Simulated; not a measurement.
**Energy ranking of Si₂F structures**

Method: DFT PBE, scalar-relativistic, plane waves, PAW. All cells share a 420 eV cutoff and Γ-centred k meshes spaced at most about 0.3 Å⁻¹ (about 0.25 or finer for metals, 2π included). No spin polarisation.

The zero of energy is the elements' standard structures at the same level (F₂ as a molecule); no fitted shifts are applied.

Temperature and zero-point effects are left out. Larger cells and other orderings weren't all tried, so the list isn't exhaustive. Weakly bound directions are ill-defined at this level, which has no dispersion term (R-3m), and this can change margins and order among such cells. In P6/mmm, R-3m an odd number of electrons in the primitive cell allows no gap without spin; a larger cell or a magnetic state could open one.

Invented guesses were relaxed alike, and ends that match in structure were merged. ΔE counts from the first row. Coordination counts F atoms around Si (those within 1.25 times the shortest such distance or 1.15 times the sum of covalent radii; the shortest distance is added where it is long for a bond). The ends were matched against large subsets of the Crystallography Open Database and the Materials Project, so a missing match doesn't prove that a structure is unreported.

```
#                                                      reached from  type and space group  atoms  Å³/atom     coordination  ΔE (meV/atom)  gap on mesh (eV)  in databases
1                                             MgGa2 type (P6_3/mmc)    P6_3/mmc (No. 194)      6     15.0  Si 3 from 2.5 Å              0              0.00      no match
2                                                AlB2 type (P6/mmm)      P6/mmm (No. 191)      3     13.9  Si 6 from 2.8 Å             74              0.00      no match
3  close-packed metal layers stacked AB, repeated with a shift to C        R-3m (No. 166)      3     12.9  Si 3 from 2.5 Å            132              0.00      no match
```

The lowest: Space group P6_3/mmc (No. 194), hexagonal, a = 3.902 Å, c = 6.839 Å. Around Si lie 1 Si at 2.31 Å, 3 Si at 2.51 Å and 3 F at 2.53 Å; F is surrounded by 6 Si at 2.53 Å (long contacts). Its energy over the elements is −0.40 eV/atom. Whether it is stable depends on the other phases of the system, which aren't compared here. An observed structure of this formula, if there is one, may be missing.

```cif
data_structure
_symmetry_space_group_name_H-M 'P6_3/mmc'
_symmetry_Int_Tables_number 194
_cell_length_a 3.9022
_cell_length_b 3.9022
_cell_length_c 6.8387
_cell_angle_alpha 90.000
_cell_angle_beta 90.000
_cell_angle_gamma 120.000
_cell_volume 90.18
loop_
_atom_site_label
_atom_site_type_symbol
_atom_site_symmetry_multiplicity
_atom_site_Wyckoff_symbol
_atom_site_fract_x
_atom_site_fract_y
_atom_site_fract_z
_atom_site_occupancy
Si1 Si 4 f 0.33333 0.66667 0.41888 1
F1 F 2 b 0.00000 0.00000 0.25000 1
```

The second: Space group P6/mmm (No. 191), hexagonal, a = 4.155 Å, c = 2.790 Å. Around Si lie 3 Si at 2.40 Å, 6 F at 2.78 Å and 2 Si at 2.79 Å; around F lie 12 Si at 2.78 Å and 2 F at 2.79 Å (long contacts). Counting F atoms around Si, the first has Si 3 from 2.5 Å and the second has Si 6 from 2.8 Å. The first holds Si–Si bonds in all directions (shortest 2.31 Å); the second holds Si–Si nets (shortest 2.40 Å). Cells relaxed within their symmetry can be saddle points.

```cif
data_structure
_symmetry_space_group_name_H-M 'P 1'
_symmetry_Int_Tables_number 1
_cell_length_a 4.1553
_cell_length_b 4.1553
_cell_length_c 2.7901
_cell_angle_alpha 90.000
_cell_angle_beta 90.000
_cell_angle_gamma 120.000
_cell_volume 41.72
loop_
_atom_site_label
_atom_site_type_symbol
_atom_site_fract_x
_atom_site_fract_y
_atom_site_fract_z
_atom_site_occupancy
Si1 Si 0.33333 0.66667 0.50000 1
Si2 Si 0.66667 0.33333 0.50000 1
F1 F 0.00000 0.00000 0.00000 1
```

Some structure types and database cells were kept out of the candidates from the start, so a known form may be missing.
